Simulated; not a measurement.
Geometry optimisation: input, command and trajectory.

```yaml
crystal:
  lattice:
    - [4.2103775286, 0.0, 0.0]
    - [0.0, 4.2103775286, 0.0]
    - [0.0, 0.0, 6.8070821043]
  atoms:
    - { symbol: K, position: [0.0, 0.0, 0.0] }
    - { symbol: Zn, position: [0.5, 0.5, 0.0] }
    - { symbol: Zn, position: [0.0, 0.5, 0.3019] }
    - { symbol: Zn, position: [0.5, 0.0, 0.3019] }
    - { symbol: Zn, position: [0.0, 0.5, 0.6981] }
    - { symbol: Zn, position: [0.5, 0.0, 0.6981] }
    - { symbol: Ir, position: [0.0, 0.0, 0.5] }
basis:
  ecutwfc: 420
kpoints:
  mp_grid: { grid: [4, 4, 4] }
hamiltonian:
  xc: pbe
scf:
  occupations: { method: gaussian, width: 0.1 }
  lower_state_search: "off"
output:
  forces: true
  stress: true
  eigenvalues: true
relax:
  adjacent_minimum: "off"
  f_tol: 0.04
  max_steps: 70
  cell: { stress_tol: 0.4 }
```

```bash
dft run input.yaml --threads 1 --pin off --max-ram 2560MiB --backend cpu --events-out ev --progress --plain --runs-dir out
```

Computed with DFT PBE, scalar-relativistic, plane waves, PAW.

Of 8 frames 7 are shown, positions in Å and forces in eV/Å; the SCF threshold varies from step to step. Steps run on the plane waves of an earlier cell, with a Pulay correction in the pressure. The basis is chosen afresh for the last frame, the zero of the energies, and at times for earlier ones too; energy and pressure can step there, also at an unchanged geometry. Here that happened at step 6 (-3 meV/atom, 0.2 GPa); frames between the last choice of the basis and such a step carry an error that grows, as the cell changes, to that size.

```xyz
7
Lattice="4.2104 0.0000 0.0000 0.0000 4.2104 0.0000 0.0000 0.0000 6.8071" Properties=species:S:1:pos:R:3:forces:R:3 pbc="T T T" step=1 free_energy_over_end_meV_per_atom=125.46 pressure_GPa=11.64
K     0.0000    0.0000    0.0000    0.0000    0.0000    0.0000
Zn    2.1052    2.1052    0.0000    0.0000    0.0000    0.0000
Zn    0.0000    2.1052    2.0551    0.0000    0.0000    0.1661
Zn    2.1052    0.0000    2.0551    0.0000    0.0000    0.1661
Zn    0.0000    2.1052    4.7520    0.0000    0.0000   -0.1661
Zn    2.1052    0.0000    4.7520    0.0000    0.0000   -0.1661
Ir    0.0000    0.0000    3.4035    0.0000    0.0000    0.0000
7
Lattice="4.3597 0.0000 0.0000 0.0000 4.3597 0.0000 0.0000 0.0000 7.1388" Properties=species:S:1:pos:R:3:forces:R:3 pbc="T T T" step=2 free_energy_over_end_meV_per_atom=26.90 pressure_GPa=2.72
K     0.0000    0.0000    0.0000    0.0000    0.0000    0.0000
Zn    2.1799    2.1799    0.0000    0.0000    0.0000    0.0000
Zn    0.0000    2.1799    2.2241    0.0000    0.0000    0.2894
Zn    2.1799    0.0000    2.2241    0.0000    0.0000    0.2894
Zn    0.0000    2.1799    4.9147    0.0000    0.0000   -0.2894
Zn    2.1799    0.0000    4.9147    0.0000    0.0000   -0.2894
Ir    0.0000    0.0000    3.5694    0.0000    0.0000    0.0000
7
Lattice="4.4142 0.0000 0.0000 0.0000 4.4142 0.0000 0.0000 0.0000 7.3561" Properties=species:S:1:pos:R:3:forces:R:3 pbc="T T T" step=3 free_energy_over_end_meV_per_atom=7.06 pressure_GPa=0.60
K     0.0000    0.0000    0.0000    0.0000    0.0000    0.0000
Zn    2.2071    2.2071    0.0000    0.0000    0.0000    0.0000
Zn    0.0000    2.2071    2.3607    0.0000    0.0000    0.1423
Zn    2.2071    0.0000    2.3607    0.0000    0.0000    0.1423
Zn    0.0000    2.2071    4.9955    0.0000    0.0000   -0.1423
Zn    2.2071    0.0000    4.9955    0.0000    0.0000   -0.1423
Ir    0.0000    0.0000    3.6781    0.0000    0.0000    0.0000
7
Lattice="4.4272 0.0000 0.0000 0.0000 4.4272 0.0000 0.0000 0.0000 7.5118" Properties=species:S:1:pos:R:3:forces:R:3 pbc="T T T" step=4 free_energy_over_end_meV_per_atom=3.58 pressure_GPa=0.01
K     0.0000    0.0000    0.0000    0.0000    0.0000    0.0000
Zn    2.2136    2.2136    0.0000    0.0000    0.0000    0.0000
Zn    0.0000    2.2136    2.4568    0.0000    0.0000   -0.0083
Zn    2.2136    0.0000    2.4568    0.0000    0.0000   -0.0083
Zn    0.0000    2.2136    5.0551    0.0000    0.0000    0.0083
Zn    2.2136    0.0000    5.0551    0.0000    0.0000    0.0083
Ir    0.0000    0.0000    3.7559    0.0000    0.0000    0.0000
7
Lattice="4.4170 0.0000 0.0000 0.0000 4.4170 0.0000 0.0000 0.0000 7.5658" Properties=species:S:1:pos:R:3:forces:R:3 pbc="T T T" step=5 free_energy_over_end_meV_per_atom=3.33 pressure_GPa=-0.07
K     0.0000    0.0000    0.0000    0.0000    0.0000    0.0000
Zn    2.2085    2.2085    0.0000    0.0000    0.0000    0.0000
Zn    0.0000    2.2085    2.4785    0.0000    0.0000   -0.0005
Zn    2.2085    0.0000    2.4785    0.0000    0.0000   -0.0005
Zn    0.0000    2.2085    5.0873    0.0000    0.0000    0.0005
Zn    2.2085    0.0000    5.0873    0.0000    0.0000    0.0005
Ir    0.0000    0.0000    3.7829    0.0000    0.0000    0.0000
7
Lattice="4.4170 0.0000 0.0000 0.0000 4.4170 0.0000 0.0000 0.0000 7.5658" Properties=species:S:1:pos:R:3:forces:R:3 pbc="T T T" step=6 free_energy_over_end_meV_per_atom=0.40 pressure_GPa=0.09
K     0.0000    0.0000    0.0000    0.0000    0.0000    0.0000
Zn    2.2085    2.2085    0.0000    0.0000    0.0000    0.0000
Zn    0.0000    2.2085    2.4785    0.0000    0.0000    0.0076
Zn    2.2085    0.0000    2.4785    0.0000    0.0000    0.0076
Zn    0.0000    2.2085    5.0873    0.0000    0.0000   -0.0076
Zn    2.2085    0.0000    5.0873    0.0000    0.0000   -0.0076
Ir    0.0000    0.0000    3.7829    0.0000    0.0000    0.0000
7
Lattice="4.4049 0.0000 0.0000 0.0000 4.4049 0.0000 0.0000 0.0000 7.6498" Properties=species:S:1:pos:R:3:forces:R:3 pbc="T T T" step=8 free_energy_over_end_meV_per_atom=0.00 pressure_GPa=0.01
K     0.0000    0.0000    0.0000    0.0000    0.0000    0.0000
Zn    2.2025    2.2025    0.0000    0.0000    0.0000    0.0000
Zn    0.0000    2.2025    2.5157    0.0000    0.0000    0.0009
Zn    2.2025    0.0000    2.5157    0.0000    0.0000    0.0009
Zn    0.0000    2.2025    5.1341    0.0000    0.0000   -0.0009
Zn    2.2025    0.0000    5.1341    0.0000    0.0000   -0.0009
Ir    0.0000    0.0000    3.8249    0.0000    0.0000    0.0000
```

The start puts this composition into another compound's structure type, which needn't suit it. At the end the space group is P4/mmm (tolerance 0.05 Å).

Time: 2.6 min on 1 thread of Arm Neoverse N1 (shared host), peak memory 0.46 GiB.

The k mesh is coarse. Spin–orbit coupling is left out, which can shift energies with elements as heavy as these.